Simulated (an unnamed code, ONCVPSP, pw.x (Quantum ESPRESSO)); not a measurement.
What a changed setting does to a pw.x run (diamond Mg)

Potential: optimised norm-conserving Vanderbilt (ONCV), ONCVPSP 4.0.1, PBEsol; core [Ne], reference 3s2; waves: 3s: rc 2.85 bohr, ncon 4, nbas 8, qcut 2.5 1/bohr, 2 projectors, debl 1.7 Ha; p scattering state at 0.04 Ha: rc 2.25 bohr, ncon 4, nbas 8, qcut 3.6 1/bohr, local; d scattering state at 0.29 Ha: rc 2.60 bohr, ncon 4, nbas 7, qcut 4 1/bohr, 2 projectors, debl 0.7 Ha; local part: the p channel; core correction: Teter function fitted to the true core (icmod 2), fcfact 0.75.

The reference run (k-mesh 8³, cutoffs 50/200 Ry, Fermi–Dirac 0.01 Ry, mixing_beta 0.4, conv_thr 1e-9, no spin) gives -0.09 GPa at 38.999 Å³/atom, where all-electron LAPW gives -0.01 GPa. This run, with its own iteration cap, changes tot_charge to -2, a wrong or extreme entry chosen on purpose.

```
&control
  calculation='scf', prefix='x', pseudo_dir='./', outdir='./tmp', tstress=.true., disk_io='none'
/
&system
  ibrav=0, nat=2, ntyp=1, ecutwfc=50, ecutrho=200, nbnd=9,
  occupations='smearing', smearing='fd', degauss=0.01, tot_charge=-2
/
&electrons
  conv_thr=1e-09, mixing_beta=0.4, electron_maxstep=70
/
ATOMIC_SPECIES
Mg 1.0 Mg.UPF
CELL_PARAMETERS angstrom
  0.00000000 3.39118246 3.39118246
  3.39118246 0.00000000 3.39118246
  3.39118246 3.39118246 0.00000000
ATOMIC_POSITIONS crystal
Mg 0.0000 0.0000 0.0000
Mg 0.2500 0.2500 0.2500
K_POINTS automatic
8 8 8 0 0 0
```

```bash
pw.x < Mg.scf.in > Mg.scf.out
```

Question: How does the run end?

Answer: It converges in 9 iterations; the free energy moves by +1.01 eV/atom and the pressure by +16.29 GPa. The cell is charged against a uniform background, so energy and pressure depend on the zero of the potential and are not those of the crystal.

```
Message from routine setup:
     using ibrav=0 with symmetry is DISCOURAGED, use correct ibrav instead
     lattice parameter (alat)  =       9.0629  a.u.
     unit-cell volume          =     526.3566 (a.u.)^3
     number of electrons       =         6.00
     number of Kohn-Sham states=            9
     kinetic-energy cutoff     =      50.0000  Ry
     charge density cutoff     =     200.0000  Ry
     scf convergence threshold =      1.0E-09
     Exchange-correlation= PBESOL
     number of k points=    29  Fermi-Dirac smearing, width (Ry)=  0.0100
     iteration #  1     ecut=    50.00 Ry     beta= 0.40
     total energy              =      -5.58010934 Ry
     estimated scf accuracy    <       0.06406612 Ry
     iteration #  2     ecut=    50.00 Ry     beta= 0.40
     total energy              =      -5.57691541 Ry
     estimated scf accuracy    <       0.01236438 Ry
     iteration #  3     ecut=    50.00 Ry     beta= 0.40
     total energy              =      -5.57889049 Ry
     estimated scf accuracy    <       0.00026604 Ry
     [... 3 iterations left out ...]
     iteration #  7     ecut=    50.00 Ry     beta= 0.40
     total energy              =      -5.57890360 Ry
     estimated scf accuracy    <          5.0E-09 Ry
     iteration #  8     ecut=    50.00 Ry     beta= 0.40
     total energy              =      -5.57890360 Ry
     estimated scf accuracy    <          1.7E-09 Ry
     iteration #  9     ecut=    50.00 Ry     beta= 0.40
     the Fermi energy is     1.3252 ev
!    total energy              =      -5.57890360 Ry
     estimated scf accuracy    <          4.9E-12 Ry
     smearing contrib. (-TS)   =      -0.00724691 Ry
     The total energy is F=E-TS. E is the sum of the following terms:
     one-electron contribution =       2.63198208 Ry
     hartree contribution      =       0.15675066 Ry
     xc contribution           =      -4.99805689 Ry
     ewald contribution        =      -3.36233255 Ry
     convergence has been achieved in   9 iterations
          total   stress  (Ry/bohr**3)                   (kbar)     P=      161.96
     Message from routine punch:
     Nothing written, as per user request (disk_io='none')
```

The run took about 9.9 s on one core of a shared host (Intel(R) Xeon(R) 6975P-C, 192 threads, 1512 GiB, load 65).

The version of Quantum ESPRESSO was 7.5.
